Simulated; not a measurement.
Structure: AlBP₂, ordered on the zincblende lattice (Pmn2_1) with 8 atoms a cell, at its r2SCAN minimum. The symmetry is Pmn2_1 (No. 31, orthorhombic); conventional cell a = 3.494 Å, b = 7.196 Å, c = 5.008 Å, 15.74 Å³ an atom. B has 4 P at 1.99–2.08 Å; P has 3 B at 2.00–2.08 Å and 1 Al at 2.37 Å; Al has 4 P at 2.30–2.37 Å; P has 1 B at 1.99 Å and 3 Al at 2.30–2.35 Å.

The questions ask for values computed with an electronic-structure code on this geometry. The cell comes from a prototype generator: it can be a known phase or a hypothetical one. Spin polarisation is off.

(1) What gap does PBE give, and where are the band edges?

(2) What does r2SCAN give for the gap (8×4×6 mesh)?

(3) Estimate the gap with HSE06 on 4×2×4.

(4) What does PBE0 give for the gap (4×2×4 mesh)?

(5) How strongly does the crystal screen a field with clamped ions (r2SCAN)?

## Answers

(1) With PBE the gap is 0.54 eV and direct, at Γ.

(2) With r2SCAN the gap is 0.80 eV and direct, at Γ. The gap differs by +0.26 eV from PBE's.

(3) The HSE06 gap is direct at Γ: 1.22 eV. The gap differs by +0.68 eV from PBE's.

(4) The PBE0 gap is direct at Γ: 1.91 eV. The gap differs by +1.37 eV from PBE's.

(5) The electronic dielectric tensor ε∞ is 8.73, 9.14 and 8.73 along x, y and z. Born charges, averaged over directions: B +0.43, P -1.82 to -0.68, Al +2.08 e.

The meshes of the hybrids are coarse, so their gaps aren't converged to the digits shown.

Timing: 7 timed runs behind this (inputs of 8 atoms) took 6.6 to 90 s of wall time each (median 25 s), on 4 threads of Intel Xeon Platinum 8488C (Sapphire Rapids). For example: PBE band structure, 6.6 s; r2SCAN relaxation, 23 s; PBE relaxation, 25 s; HSE06 single point, 46 s. The times give a sense of scale, and aren't a controlled comparison. The hosts were shared, so the times are rough. The program was a development build.
